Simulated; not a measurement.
Level of theory: DFT PBE, scalar-relativistic, plane waves, PAW. All cells share a 420 eV cutoff and Γ-centred k meshes spaced at most about 0.3 Å⁻¹ (about 0.25 or finer for metals, 2π included). No spin polarisation.

All energies are static (0 K, no zero-point motion).

Two forms of BC5 were relaxed alike.

1.

```
CELL_PARAMETERS angstrom
0.00000 2.93338 2.93338
2.93338 0.00000 2.93338
2.93338 2.93338 0.00000
ATOMIC_POSITIONS crystal
B 0.25000 0.25000 0.25000
C 0.50000 0.50000 0.50000
C 0.46577 0.84474 0.84474
C 0.84474 0.46577 0.84474
C 0.84474 0.84474 0.46577
C 0.84474 0.84474 0.84474
```

2.

```
CELL_PARAMETERS angstrom
0.00000 2.93550 2.93550
2.93550 0.00000 2.93550
2.93550 2.93550 0.00000
ATOMIC_POSITIONS crystal
B 0.00000 0.00000 0.00000
C 0.25000 0.25000 0.25000
C 0.03572 0.65476 0.65476
C 0.65476 0.65476 0.65476
C 0.65476 0.03572 0.65476
C 0.65476 0.65476 0.03572
```

Task: Which placement of the atoms is lower in energy, and by how much?

Result: Cell 1 is lower, by 27 meV/atom. The two share one framework of sites and differ in which element sits where. Cell 1 has space group F-43m (No. 216), 8.4 Å³/atom and no gap on its mesh; cell 2 has space group F-43m (No. 216), 8.4 Å³/atom and no gap. Counting C atoms around B (those within 1.25 times the shortest such distance or 1.15 times the sum of covalent radii, 1.27 where that leaves under three; the shortest distance is added where it exceeds 1.18 times the sum of covalent radii), cell 1 has B 16 from 2.5 Å and cell 2 has B 16 from 2.4 Å. Cell 1 and cell 2 both hold C–C units of three or more atoms. Even the lower one lies +3.90 eV/atom against the reference forms of the elements (uncorrected), so neither is stable at this level. In cell 1, around B lie 16 C at 2.50–2.54 Å (long against the sum of covalent radii); around C on a site of symmetry -43m lie 12 C at 2.40 Å and 4 B at 2.54 Å (long against the sum of covalent radii); C on a site of symmetry 3m has 3 C at 1.57 Å, 3 C at 2.40 Å and 3 B at 2.50 Å. In cell 2, around B lie 16 C at 2.40–2.54 Å (long against the sum of covalent radii); around C on a site of symmetry -43m lie 12 C at 2.50 Å and 4 B at 2.54 Å (long against the sum of covalent radii); C on a site of symmetry 3m is surrounded by 3 C at 1.58 Å, 3 B at 2.40 Å and 6 C at 2.50–2.57 Å. Both come from invented guesses. The lowest form computed isn't among them: it has space group Cmmm (No. 65), 12.0 Å³/atom and lies 2.41 eV/atom below the best shown.

For metals, differences of a few meV/atom aren't resolved. In F-43m at 8.4 Å³/atom an odd number of electrons in the primitive cell allows no gap without spin; a larger cell or a magnetic state could open one. B and C stand nearly free of neighbours here, and without spin polarisation the energy of such atoms comes out too high.
